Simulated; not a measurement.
# ZrAs (zincblende structure)

The computed numbers are results of PBE, scalar-relativistic (no spin polarisation) in a plane-wave PAW code at 420 eV, 10×10×10 k-mesh, Gaussian smearing of 0.05 eV; PAW files: the program's generated set soft_2.

```
CELL_PARAMETERS angstrom
0.00000 3.02904 3.02904
3.02904 0.00000 3.02904
3.02904 3.02904 0.00000
ATOMIC_POSITIONS crystal
Zr 0.00000 0.00000 0.00000
As 0.25000 0.25000 0.25000
```

The start was a prototype's sites filled with these elements. The Crystallography Open Database lists the compound in space group P63/mmc, so this is a trial structure.

The cell has space group F-43m (read at 0.01 Å). In it the stress is -0.02, -0.02, -0.02, 0.00, 0.00, 0.00 GPa and the largest force component 0.000 eV/Å. Each change below starts from this cell, without further relaxation. Stress is in GPa, positive in compression, in the order xx, yy, zz, yz, xz, xy; energies are counted from the cell above and are free energies with the smearing's entropy, which match forces and stress in a metal.

**Question.** What happens when atom 2 (As) is moved by 0.08 Å along z?

**Answer.** The energy changes by 27.7 meV per cell, and the force on it along the shift is -0.705 eV/Å (−F/u = 8.81 eV/Å²). Stress: 0.25, 0.25, 0.03, 0.00, 0.00, -2.90.
| atom | Fx (eV/Å) | Fy | Fz |
| --- | --- | --- | --- |
| Zr1 | 0.000 | 0.000 | 0.705 |
| As2 | 0.000 | 0.000 | -0.705 |
In a harmonic crystal the energy would rise by −½F·u = ½ × 8.81 × 0.08² eV = 28.2 meV, which matches.

**Question.** What happens when atom 1 (Zr) is moved by 0.12 Å along y?

**Answer.** The energy changes by 62.9 meV per cell, and the force on it along the shift is -1.050 eV/Å (−F/u = 8.75 eV/Å²). Stress: 0.64, 0.01, 0.64, 0.00, 4.37, 0.00.
```
atom  Fx (eV/Å)      Fy     Fz
 Zr1      0.000  -1.050  0.000
 As2      0.000   1.050  0.000
```
In a harmonic crystal the energy would rise by −½F·u = ½ × 8.75 × 0.12² eV = 63.0 meV, which matches.

**Question.** A single strain component, atoms carried along, gave the stress -0.68, -0.68, -0.91, 0.00, 0.00, 0.00. Which component, and about how large?

**Answer.** An engineering strain of 1 % in zz; the energy changes by 1.6 meV per cell.

**Question.** A single strain component, atoms carried along, gave the stress -1.79, -1.29, -1.29, 0.00, 0.00, 0.00. Which component, and about how large?

**Answer.** An engineering strain of 2 % in xx; the energy changes by 6.3 meV per cell.

**Question.** All atoms and the cell are disturbed at random:
```
CELL_PARAMETERS angstrom
-0.01676 3.00032 3.02828
2.95979 -0.00928 3.02080
2.99251 3.02556 -0.04201
ATOMIC_POSITIONS crystal
Zr 0.00303 0.99516 0.00108
As 0.24697 0.25484 0.24892
```
Give the energy change, the stress and the forces.

**Answer.** 15.5 meV per cell; stress 1.29, 1.09, 0.88, -0.28, 1.91, -0.73 GPa.
| atom | Fx (eV/Å) | Fy | Fz |
| --- | --- | --- | --- |
| Zr1 | 0.068 | -0.439 | 0.177 |
| As2 | -0.068 | 0.439 | -0.177 |

**Question.** All atoms and the cell are disturbed at random:
```
CELL_PARAMETERS angstrom
-0.03250 2.98645 3.03597
2.97346 -0.03869 3.04216
2.95314 2.97232 -0.01837
ATOMIC_POSITIONS crystal
Zr 0.00866 0.01748 0.00210
As 0.24134 0.23252 0.24790
```
Give the energy change, the stress and the forces.

**Answer.** 309.2 meV per cell; stress 4.03, 4.45, 3.09, 6.30, 4.45, 8.19 GPa.
```
atom  Fx (eV/Å)      Fy      Fz
 Zr1     -1.579  -1.281  -2.060
 As2      1.579   1.281   2.060
```

The cell is a metal with an odd number of electrons, and spin polarisation wasn't tried.

Timing: 7 timed runs behind this (PBE single point; inputs of 2 atoms) needed 3.5 to 18 s of wall time each (median 8.3 s), on 2 threads of Arm Neoverse V2. Launch command: `dft run input.yaml --threads 2 --pin off --max-ram 2662MiB --backend cpu --events-out ev --progress --plain --runs-dir out`. The hosts were shared, so the times are rough. The program was a development build.
